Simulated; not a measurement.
# Cl started on a F site in rocksalt LiF, 64 atoms, charge 0

All numbers come from an electronic-structure code (PAW, plane waves, no spin–orbit coupling) at the single k point (¼, ¼, ¼) without its symmetry partners. The atoms were relaxed with PBEsol in a fixed cell; other functionals are single points on those atoms unless said otherwise. The valence top and gap of the host come from its small cell on a dense mesh, with the band extrema sought between the mesh points, lined up by the mean potential, PBEsol gap 9.05 eV, HSE06 gap 11.54 eV, r²SCAN gap 10.20 eV.

Cell: a = 8.015 Å, b = 8.015 Å, c = 8.015 Å, α = 90.00°, β = 90.00°, γ = 90.00°.

Nearest atoms after relaxation, from the placed atom (for vacancies from the middle of the vacant sites): Li at 2.19 Å, Li at 2.19 Å, Li at 2.19 Å, Li at 2.19 Å, Li at 2.19 Å, Li at 2.19 Å, F at 2.90 Å, F at 2.90 Å.

Chemical potentials μ are those of reference phases of the elements at zero temperature by the same functional (the usual solids, diamond for C, grey Sn, and the molecules H2, N2, O2, F2, Cl2, Br2 and S8).

```csv
functional,E(defect) − E(host) − Σ nμ + q·E_VBM (eV),monopole (eV),alignment (eV),formation energy at E_F = VBM (eV),moment (μB),"wall time, shared host"
PBEsol,3.59,0.00,0.00,3.59,0 (no spin),15 s on 7 threads of Neoverse-V2 (relaxation)
HSE06,3.83,0.00,0.00,3.83,0 (no spin),78 s on 7 threads of Neoverse-V2
r²SCAN,3.76,0.00,0.00,3.76,0 (no spin),15 s on 7 threads of Neoverse-V2
```

HSE06 one-electron levels near the gap (the ten most localised at most), from the host's valence top:

```
level (eV)  spin  filling  atoms sharing it  element of the atom with most weight
      1.46  both     2.00               2.6                                    Cl
      1.50  both     2.00               2.7                                    Cl
      1.51  both     2.00               2.7                                    Cl
```

r²SCAN one-electron levels near the gap (the ten most localised at most), from the host's valence top:

```
level (eV)  spin  filling  atoms sharing it  element of the atom with most weight
      0.14  both     2.00              28.0                                spread
      0.14  both     2.00              28.0                                spread
      1.14  both     2.00               2.8                                    Cl
      1.20  both     2.00               3.1                                    Cl
      1.20  both     2.00               3.1                                    Cl
```

All elements are taken at their own reference at once; growth conditions shift these energies, within the limits that competing phases set.

One k point and a cell of this size can leave errors of several tenths of an eV in such numbers.
